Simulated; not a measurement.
Molecular dynamics on a 2×2×1 supercell (16 atoms) of GaBAs₂ (ordering on zincblende), relaxed with r2SCAN. Forces come from PBEsol in a plane-wave code: a Nosé-Hoover thermostat at fixed volume, 1300 K, steps of 2 fs. Spin polarisation is off, nuclei are classical, and the run is far too short for thermal averages. The structure comes from a prototype and may be hypothetical.

```yaml
crystal:
  lattice:
    - [7.3231482166, 0.0, 0.0]
    - [0.0, 7.3231482166, 0.0]
    - [0.0, 0.0, 5.3547502675]
  atoms:
    - { symbol: B, position: [0.0, 0.0, 0.0] }
    - { symbol: As, position: [0.0, 0.25, 0.2139711069] }
    - { symbol: Ga, position: [0.25, 0.25, 0.5] }
    - { symbol: As, position: [0.25, 0.0, 0.7860288931] }
    - { symbol: B, position: [0.0, 0.5, 0.0] }
    - { symbol: As, position: [0.0, 0.75, 0.2139711069] }
    - { symbol: Ga, position: [0.25, 0.75, 0.5] }
    - { symbol: As, position: [0.25, 0.5, 0.7860288931] }
    - { symbol: B, position: [0.5, 0.0, 0.0] }
    - { symbol: As, position: [0.5, 0.25, 0.2139711069] }
    - { symbol: Ga, position: [0.75, 0.25, 0.5] }
    - { symbol: As, position: [0.75, 0.0, 0.7860288931] }
    - { symbol: B, position: [0.5, 0.5, 0.0] }
    - { symbol: As, position: [0.5, 0.75, 0.2139711069] }
    - { symbol: Ga, position: [0.75, 0.75, 0.5] }
    - { symbol: As, position: [0.75, 0.5, 0.7860288931] }
kpoints:
  mp_grid: { grid: [2, 2, 2] }
hamiltonian:
  xc: pbesol
scf:
  occupations: { method: fermi_dirac, width: 0.112 }
md:
  ensemble: nvt_nose_hoover
  temperature: 1300
  timestep: 2.0
  n_steps: 30
  initial_velocities: maxwell_boltzmann
  seed: 4274
```

Command: `dft run input.yaml --threads 4 --pin off --max-ram 3686MiB --backend cpu --events-out ev --progress --plain --runs-dir out`. It took 2.7 min on 4 threads of Arm Neoverse N1, with other jobs on the host; peak host memory 1.2 GiB.

```tsv
step	t (fs)	T (K)	free energy F from step 0 (meV/atom)	kinetic energy (meV/atom)	largest force (eV/Å)
0	0	1300	0.0	157.5	0.26
1	2	1282	2.2	155.4	0.49
2	4	1229	8.7	148.9	0.92
3	6	1146	18.8	138.8	1.34
4	8	1043	31.4	126.4	1.72
5	10	931	45.1	112.9	2.03
6	12	823	58.4	99.7	2.25
7	14	727	70.1	88.1	2.37
8	16	652	79.3	79.0	2.38
9	18	600	85.7	72.7	2.29
10	20	570	89.4	69.1	2.40
11	22	560	90.8	67.9	2.50
12	24	564	90.5	68.3	2.57
13	26	577	89.1	70.0	2.63
14	28	595	87.1	72.2	2.68
15	30	614	85.2	74.4	2.69
16	32	628	83.8	76.1	2.65
17	34	636	83.2	77.0	2.56
18	36	634	83.9	76.8	2.42
19	38	621	85.9	75.3	2.25
20	40	599	89.1	72.6	2.06
21	42	571	93.1	69.2	1.88
22	44	543	97.0	65.8	2.07
23	46	521	100.3	63.1	2.22
24	48	510	102.1	61.8	2.23
25	50	514	102.2	62.3	2.17
26	52	532	100.6	64.5	2.04
27	54	561	97.8	67.9	1.81
28	56	595	94.3	72.1	1.82
29	58	630	90.9	76.3	1.78
30	60	661	88.0	80.1	1.77
```

The temperature starts at 1300 K, is lowest at step 24 (510 K, 48 fs) and ends at 661 K. The thermostat hasn't had time to restore it. The atoms start on their lattice sites with kinetic energy alone, so much of it first passes into potential energy. By the last step the atoms have moved 0.22 Å in the root mean square, the drift of the whole cell taken out, 0.32 Å at most.

Positions (Å) and forces (eV/Å) at step 30:
```
B   -0.295  -0.138   0.102     0.520   0.170  -0.787
As  -0.043   1.720   0.937     0.401   0.844   1.500
Ga   1.874   1.759   2.450    -0.352  -0.052   0.584
As   1.630   0.014   4.269    -0.431   0.114  -0.622
B    0.065   3.741  -0.104     0.179  -0.322   0.990
As   0.020   5.479   1.246    -0.173  -0.328  -0.357
Ga   1.967   5.570   2.618    -0.607  -0.344   1.027
As   1.847   3.593   4.109     0.147   0.583   0.037
B    3.381   0.185  -0.039     0.812  -0.828   0.604
As   3.846   1.914   1.094    -0.503  -0.198   0.538
Ga   5.682   1.858   2.875    -0.146  -0.041  -0.665
As   5.188  -0.049   4.333     0.663   0.680  -0.641
B    3.626   3.727   0.009     0.133  -1.067  -0.631
As   3.691   5.415   1.077     0.141   1.667   0.225
Ga   5.441   5.535   2.767     0.093  -0.301  -0.808
As   5.574   3.785   4.358    -0.878  -0.579  -0.994
```
